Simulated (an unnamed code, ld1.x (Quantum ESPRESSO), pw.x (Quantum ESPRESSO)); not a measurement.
## silver (Ag): does the TM potential hold in the solid?

- Element: silver
- Generator: ld1.x (Quantum ESPRESSO) 7.5
- Type: norm-conserving Troullier–Martins (Kleinman–Bylander form)
- Functional: LDA (PW92)
- Relativity: scalar-relativistic
- Frozen core: [Kr]
- Valence charge: 11
- Reference configuration: 4d10 5s1 5p0
- Partial waves: 5s (bound): rc 2.50 bohr; 5p (bound, empty): rc 3.05 bohr; 4d (bound): rc 1.20 bohr; 4f channel at 0.15 Ry: rc 2.80 bohr
- Local potential: all-electron potential smoothed inside 2.10 bohr (lloc = -1)
- Core correction: none

Atomic tests: cutoffs needed: 80 Ry and 100 Ry (the cutoffs (Ry, on a coarse ladder) from which the occupation-weighted sum of valence levels, in a spherical-Bessel basis at the reference potential, stays within 10 and 1 mRy of its value at 400 Ry); ghost test: no extra level below or beside the all-electron valence levels (s, p, d, f tested) (spherical-Bessel basis up to 400 Ry, 20 bohr box); configuration tests: 1 of 9 tests not solved or not reliable.

Crystal test: fcc Ag in pw.x 7.5, no spin, 14³ k-points, Fermi–Dirac smearing 0.01 Ry, cutoffs 120/480 Ry. The reference is all-electron LAPW (unnamed code) with the same functional, mesh and smearing; V0 and B0 come from Birch–Murnaghan fits to the pressures at five volumes. Errors are pseudo minus all-electron; Δ is the rms difference of the E(V) curves that follow from these fits, minima aligned, over ±6 % about the mean V0. Mesh and smearing are coarse, so the numbers serve the comparison and aren't converged zero-temperature values; the lattice is a test structure that the element need not adopt.

All-electron: a0 = 4.002 Å (V0 = 16.02 Å³/atom), B0 = 138.7 GPa.

Question: How far does the potential miss the all-electron equation of state?

Answer: mean pressure error (GPa): -1.67; a0 (Å): 3.985; a0 error (%): -0.42; B0 error (%): +0.8; Δ (meV/atom): 6.2. The largest radius (3.05 bohr) exceeds half the bond length (2.68 bohr), so the spheres overlap, which is one possible source of error among others. Atomic configuration tests: 1 of 9 tests not solved or not reliable. The logarithmic derivative shows an extra or strongly shifted pseudo pole above the reference energy (s near 0.24 Ry).

| V (Å³/atom) | P all-electron (GPa) | P pseudo (GPa) |
| --- | --- | --- |
| 15.357 | 6.61 | 4.48 |
| 15.761 | 2.36 | 0.50 |
| 16.165 | -1.23 | -2.87 |
| 16.569 | -4.25 | -5.70 |
| 16.973 | -6.80 | -8.09 |

Question: At the middle volume, how do free energy and pressure move when the wave cutoff is lowered (ecutrho kept at four times it)?

Answer:

```
cutoff (Ry)  shift of F (meV/atom)  shift of P (GPa)
         54                +2685.7           -118.73
         72                 +240.4            -16.88
         96                   +2.5             -0.30
```

Input at the middle volume:

```
&control
  calculation='scf', prefix='x', pseudo_dir='./', outdir='./tmp', tstress=.true., disk_io='none'
/
&system
  ibrav=0, nat=1, ntyp=1, ecutwfc=120, ecutrho=480, nbnd=13,
  occupations='smearing', smearing='fd', degauss=0.01
/
&electrons
  conv_thr=1e-09, mixing_beta=0.4, electron_maxstep=70
/
ATOMIC_SPECIES
Ag 1.0 Ag.UPF
CELL_PARAMETERS angstrom
  0.00000000 2.00685150 2.00685150
  2.00685150 0.00000000 2.00685150
  2.00685150 2.00685150 0.00000000
ATOMIC_POSITIONS crystal
Ag 0.0000 0.0000 0.0000
K_POINTS automatic
14 14 14 0 0 0
```

```bash
pw.x < Ag.scf.in > Ag.scf.out
```

Lines of the output:

```
Message from routine setup:
     using ibrav=0 with symmetry is DISCOURAGED, use correct ibrav instead
     lattice parameter (alat)  =       5.3633  a.u.
     unit-cell volume          =     109.0868 (a.u.)^3
     number of electrons       =        11.00
     number of Kohn-Sham states=           13
     kinetic-energy cutoff     =     120.0000  Ry
     charge density cutoff     =     480.0000  Ry
     scf convergence threshold =      1.0E-09
     Exchange-correlation= PW
     number of k points=   104  Fermi-Dirac smearing, width (Ry)=  0.0100
     iteration #  1     ecut=   120.00 Ry     beta= 0.40
     total energy              =     -74.51094938 Ry
     estimated scf accuracy    <       0.08787951 Ry
     iteration #  2     ecut=   120.00 Ry     beta= 0.40
     total energy              =     -74.52865958 Ry
     estimated scf accuracy    <       0.00058152 Ry
     iteration #  3     ecut=   120.00 Ry     beta= 0.40
     total energy              =     -74.52868369 Ry
     estimated scf accuracy    <       0.00022993 Ry
     iteration #  4     ecut=   120.00 Ry     beta= 0.40
     total energy              =     -74.52868728 Ry
     estimated scf accuracy    <       0.00000974 Ry
     iteration #  5     ecut=   120.00 Ry     beta= 0.40
     total energy              =     -74.52868778 Ry
     estimated scf accuracy    <       0.00000024 Ry
     iteration #  6     ecut=   120.00 Ry     beta= 0.40
     total energy              =     -74.52868784 Ry
     estimated scf accuracy    <       0.00000013 Ry
     iteration #  7     ecut=   120.00 Ry     beta= 0.40
     total energy              =     -74.52868785 Ry
     estimated scf accuracy    <          4.6E-09 Ry
     iteration #  8     ecut=   120.00 Ry     beta= 0.40
     the Fermi energy is    13.6363 ev
!    total energy              =     -74.52868785 Ry
     estimated scf accuracy    <          3.3E-11 Ry
     smearing contrib. (-TS)   =      -0.00117401 Ry
     The total energy is F=E-TS. E is the sum of the following terms:
     one-electron contribution =      -2.23443772 Ry
     hartree contribution      =      12.36634368 Ry
     xc contribution           =     -11.51729954 Ry
     ewald contribution        =     -73.14212026 Ry
     convergence has been achieved in   8 iterations
          total   stress  (Ry/bohr**3)                   (kbar)     P=      -28.66
     Message from routine punch:
     Nothing written, as per user request (disk_io='none')
```

The run at the middle volume (104 k-points, 8 iterations) took about 45 s on one core of a shared host (Neoverse-V1, 32 threads, 247 GiB, load 13).
